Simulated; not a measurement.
The calculation used an electronic-structure code, DFT PBE, scalar-relativistic, plane waves, PAW. All cells share a 420 eV cutoff and Γ-centred k meshes spaced at most about 0.3 Å⁻¹ (about 0.25 or finer for metals, 2π included). No spin polarisation in the final relaxations.

Each of these unrelaxed guesses is relaxed in cell and atoms within its symmetry. A guess keeps its type if space group and coordination stay and the shape of the cell changes little (axis ratios within about 15 %, angles within 6°); the volume may change.

1. BeZn2Te3

```
CELL_PARAMETERS angstrom
4.04370 0.00000 0.00000
-2.02185 3.50195 0.00000
0.00000 0.00000 9.90501
ATOMIC_POSITIONS crystal
Be 0.00000 0.00000 0.50000
Zn 0.66667 0.33333 0.83333
Zn 0.33333 0.66667 0.16667
Te 0.33333 0.66667 0.66667
Te 0.66667 0.33333 0.33333
Te 0.00000 0.00000 0.00000
```

2. Zr2Al3N

```
CELL_PARAMETERS angstrom
3.47045 0.00000 0.00000
0.00000 3.47045 0.00000
0.00000 0.00000 8.16819
ATOMIC_POSITIONS crystal
Zr 0.50000 0.00000 0.14331
Zr 0.00000 0.50000 0.85669
Al 0.00000 0.00000 0.29334
Al 0.00000 0.00000 0.70666
Al 0.50000 0.50000 0.00000
N 0.50000 0.50000 0.50000
```

Question: Which guesses survive the relaxation?

Answer: Guess 1 keeps its type.

```csv
guess,kept,start group,end group,V start (Å³/atom),V end,"b/a and c/a, end over start",nearest neighbours start,nearest neighbours end
1,yes,P-3m1,P-3m1,23.4,22.4,"1.00, 1.01","Be 6, Te 6, Zn 6","Be 6, Te 6, Zn 6"
2,no,P-4m2,P-4m2,16.4,17.0,"1.00, 1.94","Al 2/4, N 12, Zr 4","Al 5/8, N 8, Zr 8"
```

Neighbours count within 15 % of an atom's shortest distance; end groups are read at 0.02 Å (0.05 Å in metals).

These runs have no spin–orbit coupling, which can matter for Te. A magnetic state wasn't ruled out in cells without spin, among them Zr2Al3N P-4m2. Cells relaxed within their symmetry can be saddle points.

In counts of neighbours, a slash parts the counts of unlike sites.

Of two of the runs behind this (PBE cell relaxation; inputs of 6 atoms), the shorter took 58 s of wall time and the longer 2.9 min, on one thread of Arm Neoverse V2 or Intel Xeon 6975P-C (Granite Rapids). Launch command: `dft run input.yaml --threads 1 --pin off --max-ram 2560MiB --backend cpu --events-out ev --progress --plain --runs-dir out`. The hosts were shared, so the times are rough. The program was a development build.
